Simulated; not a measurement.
All numbers below come from DFT PBE, scalar-relativistic, plane waves, PAW. All cells share a 420 eV cutoff and Γ-centred k meshes spaced at most about 0.3 Å⁻¹ (about 0.25 or finer for metals, 2π included). No spin polarisation in the final relaxations.

All energies are static (0 K, no zero-point motion).

Two relaxed structures of Ta2Al3N5:

A.

```yaml
crystal:
  lattice:
    - [2.89948, 0.00000, 0.00000]
    - [-1.44974, 2.51102, 0.00000]
    - [0.00000, 0.00000, 13.56878]
  atoms:
    - { symbol: Ta, position: [0.33333, 0.66667, 0.39278] }
    - { symbol: Ta, position: [0.33333, 0.66667, 0.60722] }
    - { symbol: Al, position: [0.33333, 0.66667, 0.00000] }
    - { symbol: Al, position: [0.33333, 0.66667, 0.19063] }
    - { symbol: Al, position: [0.33333, 0.66667, 0.80937] }
    - { symbol: N, position: [0.00000, 0.00000, 0.90395] }
    - { symbol: N, position: [0.00000, 0.00000, 0.09605] }
    - { symbol: N, position: [0.00000, 0.00000, 0.28612] }
    - { symbol: N, position: [0.00000, 0.00000, 0.50000] }
    - { symbol: N, position: [0.00000, 0.00000, 0.71388] }
```

B.

```yaml
crystal:
  lattice:
    - [2.90073, 0.00000, 0.00000]
    - [-1.45036, 2.51210, 0.00000]
    - [0.00000, 0.00000, 13.53613]
  atoms:
    - { symbol: Ta, position: [0.33333, 0.66667, 0.29767] }
    - { symbol: Ta, position: [0.33333, 0.66667, 0.70233] }
    - { symbol: Al, position: [0.33333, 0.66667, 0.90435] }
    - { symbol: Al, position: [0.33333, 0.66667, 0.09565] }
    - { symbol: Al, position: [0.33333, 0.66667, 0.50000] }
    - { symbol: N, position: [0.00000, 0.00000, 0.80961] }
    - { symbol: N, position: [0.00000, 0.00000, 0.00000] }
    - { symbol: N, position: [0.00000, 0.00000, 0.19039] }
    - { symbol: N, position: [0.00000, 0.00000, 0.40550] }
    - { symbol: N, position: [0.00000, 0.00000, 0.59450] }
```

**Question.** Which arrangement of the elements on these sites is preferred, and by what margin?

**Answer.** They are level within the accuracy (4 meV/atom apart, with A the lower in these runs). The two share one framework of sites and differ in which element sits where. A has Ta and Al ordered on tungsten carbide sites, space group P-6m2 (No. 187), 9.9 Å³/atom and no gap on its mesh; B has Ta and Al ordered on tungsten carbide sites, space group P-6m2 (No. 187), 9.9 Å³/atom and a gap of 0.19 eV. Counting N atoms around Al and Ta (those within 1.25 times the shortest such distance or 1.15 times the sum of covalent radii), A and B both have Ta 6, Al 6. In A, Ta has 6 N at 2.21–2.22 Å, 1 Al at 2.74 Å and 7 Ta at 2.90–2.91 Å; Al on a site of symmetry -6m2 is surrounded by 6 N at 2.12 Å; N on a site of symmetry 3m is surrounded by 6 Al at 2.11–2.12 Å; 3 more sites not described. In B, Ta is surrounded by 6 N at 2.22 Å, 2 Al at 2.73–2.74 Å and 6 Ta at 2.90 Å; Al on a site of symmetry 3m is surrounded by 6 N at 2.11–2.12 Å, 1 Al at 2.59 Å and 1 Ta at 2.73 Å; N on a site of symmetry 3m has 3 Al at 2.11 Å and 3 Ta at 2.22 Å; 3 more sites not described. Both come from invented guesses.

For metals, differences of a few meV/atom aren't resolved. Spin–orbit coupling, which can matter for Ta, is left out. Kohn–Sham gaps at this level usually fall short of measured ones. Cells relaxed within their symmetry can be saddle points.

Run times: of two of the runs behind this (PBE cell relaxation; inputs of 10 atoms), the shorter took 1.9 min of wall time and the longer 3 min, on one thread of Arm Neoverse V1. Launch command: `dft run input.yaml --threads 1 --pin off --max-ram 2560MiB --backend cpu --events-out ev --progress --plain --runs-dir out`. The hosts were shared, so the times are rough. The program was a development build.
